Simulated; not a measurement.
A series in volume per atom on GaIr

All results are calculated. Density functional energy, stress (positive in compression), forces and moments (in spheres) of a cell at fixed atoms, energy at zero smearing over the elements' standard states in the same functional; plane waves with PAW datasets, Gamma-centred k mesh.

Cell of the first row (space group Pm-3m, No. 221):
```
GaIr
1.0
      2.9294     0.0000     0.0000
      0.0000     2.9294     0.0000
      0.0000     0.0000     2.9294
Ga Ir
1 1
Direct
  0.00000 0.00000 0.00000
  0.50000 0.50000 0.50000
```

Settings of every row: functional PBE; dispersion none; spin none; wave cutoff 420 eV; k mesh 18x18x18; occupations gaussian; smearing width 0.1 eV.

Limits: no spin-orbit coupling, which can matter with elements this heavy; the cell comes from a prototype or a list of computed structures and needn't be the stable phase.

| row | volume per atom (Å³) | pressure (GPa) | energy over elements (eV/atom) |
| --- | --- | --- | --- |
| 1 | 12.569 | 38.02 | -0.1823 |
| 2 | 12.998 | 25.83 | -0.2671 |
| 3 | 13.426 | 15.64 | -0.3222 |
| 4 | 13.855 | ? | ? |
| 5 | 14.712 | -5.94 | -0.3533 |
| 6 | 15.141 | -10.88 | -0.3307 |
| 7 | 15.712 | -16.21 | -0.282 |

Question: what pressure and energy over elements should row 4 give?

Worked fit of pressure. Take u = (V_r/V)^(2/3) − 1 with V_r = 14.069 Å³ an atom, which is twice the finite (Eulerian) strain; such expansions in the strain, on which the Birch-Murnaghan equation of state is built, carry the rest volume and the bulk modulus. The shown rows have u = 0.07806, 0.0542, 0.03168, -0.02935, -0.04778, -0.07099. Least squares give pressure = 3.406 + 350.02 × u + 1114.3 × u² + 1062 × u³ GPa; a parabola predicts inner rows, each left out in turn, worse (root mean square 0.16 against 0.017 GPa). The rows lie off it by 0.00, 0.01, -0.01, -0.01, 0.01, 0.00. The pressure vanishes at u = -0.0100, or V = 14.28 Å³ an atom, and there the bulk modulus at fixed shape and fractions is B = −V dP/dV = (2/3)(1 + u) dP/du = 216 GPa. The withheld row has u = 0.01027, so the fit gives 3.406 + 350.02 × (0.01027) + 1114.3 × (0.01027)² + 1062 × (0.01027)³ = 7.12 GPa.

The calculation gave 7.12 GPa. The fit meets it to the printed digit.

Worked fit of energy over elements. Take u = (V_r/V)^(2/3) − 1 with V_r = 14.069 Å³ an atom, which is twice the finite (Eulerian) strain; such expansions in the strain, on which the Birch-Murnaghan equation of state is built, carry the rest volume and the bulk modulus. The shown rows have u = 0.07806, 0.0542, 0.03168, -0.02935, -0.04778, -0.07099. Least squares give energy over elements = −0.3592 + 0.4496 × u + 22.426 × u² + 10.9 × u³ eV/atom; a parabola predicts inner rows, each left out in turn, worse (root mean square 0.0017 against 0.00018 eV/atom). The rows lie off it by 0.0000, 0.0001, -0.0001, 0.0001, 0.0000, 0.0000. Its lowest point lies at u = -0.0101, or V = 14.28 Å³ an atom, and the curvature there gives the bulk modulus at fixed shape and fractions, B = (4/9)(1 + u)² E″(u)/V = 216 GPa. The withheld row has u = 0.01027, so the fit gives −0.3592 + 0.4496 × (0.01027) + 22.426 × (0.01027)² + 10.9 × (0.01027)³ = -0.3522 eV/atom.

The calculation gave -0.3523 eV/atom. The fit lies 0.0001 eV/atom (0.058 % of the column's range) above it, one unit of the last digit.

Run times: 7 timed runs behind this (PBE single point; inputs of 2 atoms) needed 4 to 5.2 s of wall time each (median 4.9 s), on one thread of Arm Neoverse V2. Launch command: `dft run input.yaml --threads 1 --pin off --max-ram 2560MiB --backend cpu --events-out ev --progress --plain --runs-dir out`. The hosts were shared with other jobs. The program was a development build.
